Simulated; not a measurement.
An ordered 4-atom cell of NaScSe2 on the rocksalt lattice (R-3m) was relaxed with 3 functionals, cell and atoms free, the symmetry of the start kept (meshes: PBE 6×6×6, r2SCAN 8×8×8, PBEsol 8×8×8). Note: simulated data, non-magnetic, for a generated structure that need not be the stable one.

The PBEsol result:
Space group R-3m:H (No. 166). a = 3.884 Å, b = 3.884 Å, c = 20.603 Å, α = 90.00°, β = 90.00°, γ = 120.00°
```csv
atom,site,symmetry,x,y,z
Na,3a,-3m,0.0000,0.0000,0.0000
Sc,3b,-3m,0.6667,0.3333,0.8333
Se,6c,3m,0.3333,0.6667,0.9063
```

Space group R-3m (No. 166), trigonal; conventional cell a = 3.884 Å, c = 20.603 Å, 22.42 Å³ an atom. Na is surrounded by 6 Se at 2.96 Å; Sc is surrounded by 6 Se at 2.70 Å; Se is surrounded by 3 Sc at 2.70 Å and 3 Na at 2.96 Å.

**Question.** Order the functionals by the relaxed volume, smallest first.
A. PBE
B. r2SCAN
C. PBEsol

**Answer.** C (22.42 Å³/atom), B (22.96 Å³/atom), A (23.40 Å³/atom).

**Question.** What lattice does r2SCAN give?

**Answer.** a = 3.927 Å, c = 20.638 Å; the volume differs by +2.4 % from PBEsol's. Na is surrounded by 6 Se at 2.98 Å; Sc is surrounded by 6 Se at 2.72 Å; Se is surrounded by 3 Sc at 2.72 Å and 3 Na at 2.98 Å.

**Question.** How does the cell change with PBE?

**Answer.** a = 3.942 Å, c = 20.864 Å; the volume differs by +4.4 % from PBEsol's. Na is surrounded by 6 Se at 3.00 Å; Sc is surrounded by 6 Se at 2.73 Å; Se is surrounded by 3 Sc at 2.73 Å and 3 Na at 3.00 Å.

**Question.** Held at the r2SCAN cell, what mean stress does PBE find, and does its sign point to its own minimum?

**Answer.** Yes. PBE +0.85 GPa, and its relaxed volume is +1.9 % from r2SCAN's. Compression counts positive, so a positive stress asks for a larger cell.

Wall times with 4 atoms in the input: PBE band structure, 7.2 s; PBE relaxation, 15 s; PBEsol relaxation, 25 s; r2SCAN relaxation, 70 s. They ran on 2 threads of Arm Neoverse V2. Launch command: `dft run input.yaml --threads 2 --pin off --max-ram 2211MiB --backend cpu --events-out ev --progress --plain --runs-dir out`. Each time covers all that its run computed. The hosts were shared with other jobs. The program was a development build.
